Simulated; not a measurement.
Relaxing arsenic (bcc)

Method: DFT, LDA (PW92), plane waves (420 eV) with PAW, scalar-relativistic. The PAW files were generated under PBE, with cores re-solved for the functional.

k-point mesh 13×13×13, Fermi-Dirac smearing 0.1 eV, no spin polarisation. Cell and atoms relax.

Starting structure:

```yaml
crystal:
  lattice:
    - [-1.6601131187, 1.6601131187, 1.6601131187]
    - [1.6601131187, -1.6601131187, 1.6601131187]
    - [1.6601131187, 1.6601131187, -1.6601131187]
  atoms:
    - { symbol: As, position: [0.0, 0.0, 0.0] }
hamiltonian:
  xc: lda
  pseudopotentials:
    kind: paw
    paw:
      As: "pseudopotentials/As.paw"
basis:
  ecutwfc: 420
  fft_grid_basis: typed
kpoints:
  mp_grid: { grid: [13, 13, 13], shift: [0, 0, 0] }
magnetization:
  spin_polarized: false
scf:
  occupations: { method: fermi_dirac, width: 0.1 }
relax:
  max_steps: 60
  f_tol: 0.01
  cell: {}
```

Question: What cell does the relaxation end in?

Answer: Im-3m with a = 3.292 Å; 17.84 Å³ per atom against 18.30 at the start (-2.5 %).

Question: How much energy does the relaxation gain?

Answer: 3.4 meV per atom.

Path of the relaxation (the plane waves are chosen anew near the end, which can shift the energy a little):

| step | E − E(final) (meV/atom) | V (Å³/atom) | P (GPa) | max force (eV/Å) |
| --- | --- | --- | --- | --- |
| 0 | 3.39 | 18.301 | -2.29 | 0.000 |
| 1 | 1.87 | 17.486 | 1.93 | 0.000 |
| 2 | -0.11 | 17.850 | -0.07 | 0.000 |
| 3 | -0.11 | 17.836 | 0.00 | 0.000 |
| 4 | 0.00 | 17.836 | 0.00 | 0.000 |

Timing: the run behind this took 2.4 s (wall time) on 2 threads of Arm Neoverse V1. The host was shared, and the program was a development build.
